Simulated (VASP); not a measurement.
# Co: self-consistent run, by LSFBXC

Co, P-3m1 (no. 164), 2 atoms in the cell. PBE; PAW potentials Co (PBE set).

| LSFBXC | Pressure (GPa) | Gap on the mesh (eV) |
|---|---|---|
| default | -1.38 | 0.000 |
| T | -8.18 | 0.000 |

## Input of the first row

INCAR:
```
PREC     = Accurate       # precision mode
ENCUT    = 520            # plane-wave cutoff, eV
EDIFF    = 1E-6           # SCF threshold, eV
ISMEAR   = 1              # smearing method
SIGMA    = 0.1            # smearing width, eV
LREAL    = F              # projectors in reciprocal space
LASPH    = T              # aspherical terms in the spheres
ALGO     = Normal         # electronic algorithm
NELM     = 200            # most SCF steps
ISIF     = 2              # what is computed and relaxed
LWAVE    = F              # write WAVECAR
LCHARG   = F              # write CHGCAR
LORBIT   = 11             # projections on sites
LMAXMIX  = 4              # l up to which the mixer works
LNONCOLLINEAR= T              # non-collinear magnetism
MAGMOM   = 0.092 -0.208 -0.036 -0.051 -1.248 -0.359 # initial moments
ISYM     = -1            
```

KPOINTS:
```
k-points
0
Gamma
  9 9 5
```

POSCAR:
```
Co
1.0
    2.4873648738      0.0000000000      0.0000000000
   -1.2436824369      2.1541211692      0.0000000000
    0.0000000000      0.0000000000      4.0632895034
Co
2
Direct
    0.3333333333      0.6666666667      0.7401390000
    0.6666666667      0.3333333333      0.2598610000
```

Commands:
```
cat potpaw_PBE.64/Co/POTCAR > POTCAR
mpirun -np 1 vasp_ncl > vasp.out
```

Changes of the last row against the first:
```
+ LSFBXC = True
```

VASP 6.6.1 took 1077 s on 1 core (Intel Xeon 6975P-C (Granite Rapids)), a shared host.
